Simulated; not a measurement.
Computed with an electronic-structure code, DFT PBE, scalar-relativistic, plane waves, PAW. Settings: cutoff 420 eV, Γ-centred meshes spaced at most about 0.3 Å⁻¹, and about 0.25 Å⁻¹ or finer for metals (2π included), Gaussian smearing. No spin polarisation.

These are static total energies at zero pressure.

Two relaxed structures of AlIn₂Sb₂As:

A.

```
CELL_PARAMETERS angstrom
-2.06500 2.06500 11.06637
2.06500 -2.06500 11.06637
2.06500 2.06500 -11.06637
ATOMIC_POSITIONS crystal
Al 0.50000 0.50000 0.00000
In 0.13001 0.13001 0.00000
In 0.86999 0.86999 0.00000
Sb 0.75000 0.25000 0.50000
Sb 0.25000 0.75000 0.50000
As 0.00000 0.00000 0.00000
```

B.

```
CELL_PARAMETERS angstrom
5.68863 0.00000 0.00000
0.00000 5.68863 0.00000
0.00000 0.00000 5.55469
ATOMIC_POSITIONS crystal
Al 0.50000 0.50000 0.00000
In 0.00000 0.50000 0.00000
In 0.50000 0.00000 0.00000
Sb 0.00000 0.00000 0.25881
Sb 0.00000 0.00000 0.74119
As 0.50000 0.50000 0.50000
```

Question: Which would you expect to be lower, and how large is the difference?

Answer: A is lower, by 169 meV/atom. A has space group I4/mmm (No. 139), 31.5 Å³/atom and no gap on its mesh; B has space group P4/mmm (No. 123), 30.0 Å³/atom and no gap. Counting As or Sb atoms around Al and In (for each partner element, those within 1.25 times its shortest distance or 1.15 times the sum of covalent radii, where it is the nearest in units of that sum or under 1.3; the shortest distance is added where it is long for a bond), A has Al 4 from 2.9 Å, In 5 and B has Al 2, In 4. A holds Sb–Sb nets (shortest 2.92 Å); B holds Sb–Sb chains (shortest 2.68 Å). The lower one is the more open, so pressure narrows the difference. Even the lower one lies +0.30 eV/atom against the reference forms of the elements (uncorrected), so neither is stable at this level. In A, Al has 4 As at 2.92 Å; In is surrounded by 1 As at 2.88 Å and 4 Sb at 3.36 Å; around Sb lie 4 Sb at 2.92 Å and 4 In at 3.36 Å; around As lie 2 In at 2.88 Å and 4 Al at 2.92 Å. In B, around Al lie 2 As at 2.78 Å and 4 In at 2.84 Å; In is surrounded by 2 Al at 2.84 Å and 4 Sb at 3.19 Å; Sb has 1 Sb at 2.68 Å, 1 Sb at 2.88 Å and 4 In at 3.19 Å; around As lie 2 Al at 2.78 Å. Both come from invented guesses. The lowest form computed isn't among them: it has space group P6/mmm (No. 191), 25.2 Å³/atom and lies 196 meV/atom below the best shown.

Spin–orbit coupling, which can matter for Sb, is left out. Cells relaxed within their symmetry can be saddle points. Some structure types and database cells were kept out of the candidates from the start, so a known form may be missing.
